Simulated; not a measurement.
SiO2: relaxation step by step

The guess for SiO2 was made by a generator: 4-connected net, bridging atoms on its edges, bridges bent (Pmm2, No. 25). Its size is a rough estimate.

```cif
data_structure
_symmetry_space_group_name_H-M 'P 1'
_symmetry_Int_Tables_number 1
_cell_length_a 4.8233
_cell_length_b 8.4808
_cell_length_c 4.8233
_cell_angle_alpha 90.000
_cell_angle_beta 90.000
_cell_angle_gamma 90.000
_cell_volume 197.30
loop_
_atom_site_label
_atom_site_type_symbol
_atom_site_fract_x
_atom_site_fract_y
_atom_site_fract_z
_atom_site_occupancy
Si1 Si 0.00000 0.00000 0.50000 1
Si2 Si 0.50000 0.50000 0.00000 1
Si3 Si 0.00000 0.25000 0.00000 1
Si4 Si 0.00000 0.75000 0.00000 1
O1 O 0.00000 0.13909 0.25058 1
O2 O 0.00000 0.10067 0.80861 1
O3 O 0.00000 0.86091 0.25058 1
O4 O 0.00000 0.89933 0.80861 1
O5 O 0.25053 0.35901 0.97500 1
O6 O 0.74947 0.35901 0.97500 1
O7 O 0.25053 0.64099 0.97500 1
O8 O 0.74947 0.64099 0.97500 1
```

The calculation used DFT PBE, scalar-relativistic, plane waves, PAW. Cutoff 420 eV, Gaussian smearing, Γ-centred meshes. Cell and atoms relax first on a coarse mesh and then on a converged one. In between, the cell is made exact in the group found at 0.06 Å. The steps can't lower the symmetry of their start. No spin polarisation.

Steps on the 4×2×4 mesh (12 atoms, 9 steps). The free energy counts from the last step; the plane-wave basis is renewed at times, which shifts energy and pressure.

```tsv
step	ΔF (meV/atom)	V (Å³/atom)	P (GPa)	largest force component (eV/Å)
1	526.3	16.44	16.24	9.003
2	196.6	16.95	4.68	3.992
3	54.8	16.77	5.32	2.185
4	6.5	17.47	0.02	0.210
5	6.0	17.45	0.04	0.067
6	5.9	17.46	0.00	0.002
7	0.3	17.46	0.52	0.004
8	0.2	17.54	0.05	0.005
9	0.0	17.54	0.06	0.005
```

The relaxed structure, after a last relaxation on the converged mesh:

```
CELL_PARAMETERS angstrom
5.04988 0.00000 0.00000
0.00000 5.04988 0.00000
0.00000 0.00000 8.25470
ATOMIC_POSITIONS crystal
Si 0.00000 0.50000 0.00000
Si 0.50000 0.00000 0.50000
Si 0.50000 0.50000 0.25000
Si 0.50000 0.50000 0.75000
O 0.76981 0.50000 0.14401
O 0.23019 0.50000 0.14401
O 0.76981 0.50000 0.85599
O 0.23019 0.50000 0.85599
O 0.50000 0.76981 0.35599
O 0.50000 0.23019 0.35599
O 0.50000 0.76981 0.64401
O 0.50000 0.23019 0.64401
```

The symmetry goes from Pmm2 (No. 25) to P4_2/mmc (No. 131). The volume per atom grows by 6.7 %, from 16.4 to 17.5 Å³. The shortest distance goes from 1.53 Å (Si–O) to 1.62 Å (Si–O). The energy falls by about 0.53 eV/atom (the start's value is from the coarse mesh). The end is written in a standard setting, so origin, axes and order of atoms can differ from the start's. Si on a site of symmetry mmm has 4 O at 1.66 Å; Si on a site of symmetry -4m2 is surrounded by 4 O at 1.62 Å; O is surrounded by 2 Si at 1.62–1.66 Å.

| Quantity | Value |
| --- | --- |
| Volume per atom | 17.54 Å³ |
| Density | 1.90 g/cm³ |
| Formation energy | −2.276 eV/atom |
| Gap on the 6×6×4 mesh of the 12-atom cell | 2.46 eV |

The zero of energy is the elements' standard structures at the same level (O₂ as a molecule); no fitted shifts are applied.

The last run used Gaussian smearing of 0.02 eV. Kohn–Sham gaps at this level usually fall short of measured ones. Symmetry constrained the relaxation, so the result can be a saddle point. In all, the 3 runs took 3.3 min on 1 thread of Intel(R) Xeon(R) Platinum 8259CL CPU @ 2.50GHz (Skylake/Cascade Lake) (shared host). Another cell of SiO2 relaxed alike, in P6_422, lies 0.50 eV/atom lower, so this cell isn't the stable form at this level.
